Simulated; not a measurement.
Runs of the program on CuO. Symmetry: P4/nmm, No. 129, tetragonal system. The conventional cell has a = 3.175 Å, b = 3.175 Å, c = 4.650 Å, α = 90.00°, β = 90.00°, γ = 90.00°. Around Cu (site symmetry -4m2) lie 4 O at 2.02 Å and 4 Cu at 2.25 Å. Around O (site symmetry 4mm) lie 4 Cu at 2.02 Å. The cell was built by a generator and needn't be a form met in nature.

```tsv
level	U	hubbard projectors	double counting	gap on the mesh (eV)	pressure (GPa)	largest force (eV/Å)
PBE+U	Cu d U = 1 eV	ortho-atomic (the default)	fll (the default)	none	17.1	0.81
PBE+U	Cu d U = 6 eV	ortho-atomic (the default)	fll (the default)	none	19.4	0.20
PBE+U	Cu d U = 3 eV	ortho-atomic (the default)	fll (the default)	none	17.8	0.58
PBE+U	Cu d U = 4 eV	ortho-atomic (the default)	fll (the default)	none	18.3	0.46
PBE+U	Cu d U = 5 eV	ortho-atomic (the default)	fll (the default)	none	18.8	0.33
PBE+U	Cu d U = 8 eV	ortho-atomic (the default)	fll (the default)	none	20.7	0.07
PBE+U	Cu d U = 2 eV	ortho-atomic (the default)	fll (the default)	none	(a)	(b)
PBE	-	-	-	none	(c)	0.90
```

Alike in all rows: task band structure; potentials or basis built-in PAW; no spin polarisation; cell as given; k mesh 8 × 8 × 6; cutoff (eV) 420; smearing fermi-dirac 0.05 eV.

Task: Fill in the values left out.

Result: (a) 17.4; (b) 0.70; (c) 16.8.

Caveats: the run has no spin polarisation; U without spin polarisation on a metal has little footing (some runs); semilocal functionals often make such compounds metallic where correlation or magnetic order opens a gap, which also shifts bond lengths (some runs).

A gap of «none» marks a metal or a gap under the smearing width.

Wall time of the runs with 4 atoms in the input: PBE band structure, 5.6 s; PBE+U band structure (7 runs), 6.3 to 7.9 s each. They ran on 2 threads of AMD EPYC 7B13 (Zen 3). Launch command: `dft run input.yaml --threads 2 --pin off --max-ram 5632MiB --backend cpu --events-out ev --progress --plain --runs-dir out`. Each time covers all that its run computed. The hosts were shared, and the program was a development build.
